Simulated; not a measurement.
# What a trial cell of YNiC2 relaxes into

These are results of DFT PBE, scalar-relativistic, plane waves, PAW, not measurements. Cutoff 420 eV, Γ-centred k mesh, Gaussian smearing, no spin polarisation in the final step.

The start puts YNiC2 on the MAX phase (211) structure type (P6_3/mmc, No. 194), with Y in place of Al, Ni in place of C, C in place of Cr, at a guessed volume.

```
Y Ni C
1.0
     2.89366    0.00000    0.00000
    -1.44683    2.50598    0.00000
     0.00000    0.00000   12.95063
Y Ni C
2 2 4
Cartesian
  0.0000 1.6707 9.7130
  1.4468 0.8353 3.2377
  0.0000 0.0000 6.4753
  0.0000 0.0000 0.0000
  0.0000 1.6707 5.3616
  1.4468 0.8353 11.8369
  1.4468 0.8353 7.5891
  0.0000 1.6707 1.1138
```

Cell and atoms relax at zero pressure; the relaxation can't lower the symmetry of the start. After a coarse first stage the cell is made exact in the group found at 0.06 Å.

The zero of energy is the elements' standard structures at the same level; no fitted shifts are applied.

(1) Describe the relaxed structure.

(2) What are its volume, energy, density and gap?

Results:

(1) It keeps P6_3/mmc (No. 194), but not the shape of the type it started on. Conventional cell: a = 3.345 Å, c = 9.218 Å. Y is coordinated by 6 C at 2.48 Å; around Ni lie 6 C at 2.07 Å; C is coordinated by 3 Ni at 2.07 Å, 3 C at 2.44 Å and 3 Y at 2.48 Å.

Space group P6_3/mmc (No. 194). a = 3.345 Å, b = 3.345 Å, c = 9.218 Å, α = 90.00°, β = 90.00°, γ = 120.00°
```tsv
atom	site	symmetry	x	y	z
Y	2d	-6m2	0.3333	0.6667	0.7500
Ni	2a	-3m.	0.0000	0.0000	0.5000
C	4f	3m.	0.3333	0.6667	0.4190
```

(2) The volume per atom is 11.16 Å³, the density is 6.38 g/cm³ and the energy over the elements is 0.33 eV/atom. The gap on the 12×12×4 mesh is 0 eV (a metal).

The final run used a 12×12×4 mesh on its 8-atom cell and 0.10 eV smearing. The k mesh leaves about 4 meV/atom of noise in metals. A structure relaxed within its symmetry needn't be a true minimum.

Cost: 3 runs of about 2.7 core-minutes in all, on Arm Neoverse V1 (shared hosts).